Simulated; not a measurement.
# zincblende-structured ThSb

Level of theory: DFT, PBE, scalar-relativistic, no spin polarisation; plane waves to 420 eV with PAW datasets, Γ-centred 8×8×8 mesh, 0.05 eV Gaussian smearing; PAW files: the program's generated set soft_2.

```
CELL_PARAMETERS angstrom
0.00000 3.54156 3.54156
3.54156 0.00000 3.54156
3.54156 3.54156 0.00000
ATOMIC_POSITIONS crystal
Th 0.00000 0.00000 0.00000
Sb 0.25000 0.25000 0.25000
```

This is a trial structure; measured cells of the compound in the Crystallography Open Database are in space group Fm-3m (rock salt).

The geometry was relaxed with PBE and stays fixed; the gap of the first row includes a band path, the others are on their meshes. A negative pressure means that the level wants a smaller cell.

```csv
level,k-mesh,gap (eV),P (GPa),f electrons (Löwdin),rough cost (core-min)
PBE,8×8×8,metal,0.0,0.42,–
```

(1) Give the gap and the pressure for PBEsol (8×8×8).

(2) Give the gap and the pressure for PBE with spin–orbit coupling (8×8×8).

(3) Give the gap and the pressure for r²SCAN (8×8×8, 500 eV).

(4) What do the gap and the pressure become under LDA (8×8×8)?

Answers:

(1) Gap zero (metallic), pressure -1.8 GPa; cost roughly 7 core-seconds.

(2) Gap zero (metallic), pressure 0.0 GPa; cost of the order of 40 core-seconds.

(3) Gap zero (metallic), pressure -0.2 GPa; cost of the order of 17 core-seconds.

(4) Gap zero (metallic), pressure -2.7 GPa; cost of the order of 7 core-seconds.

**Reading the ladder.**

To first order a pressure P at this geometry moves the equilibrium volume by ΔV/V ≈ P/B0, with B0 = 47 GPa from PBE's equation of state: r²SCAN −0.19/46.6 = −0.4 %, about 44.2 Å³/atom; PBEsol −1.78/46.6 = −3.8 %, about 42.7 Å³/atom; LDA −2.73/46.6 = −5.8 %, about 41.8 Å³/atom (from 44.42). These are estimates, not relaxations.

The pressures rise from LDA over PBEsol to PBE. The gradient terms favour an uneven density and so weaken the binding; PBEsol's are smaller than PBE's, and LDA has none.

The cell is a metal with an odd number of electrons, and spin polarisation wasn't tried.

Pressures are a third of the stress tensor's trace; costs are rough, on shared cores (Arm Neoverse V1).
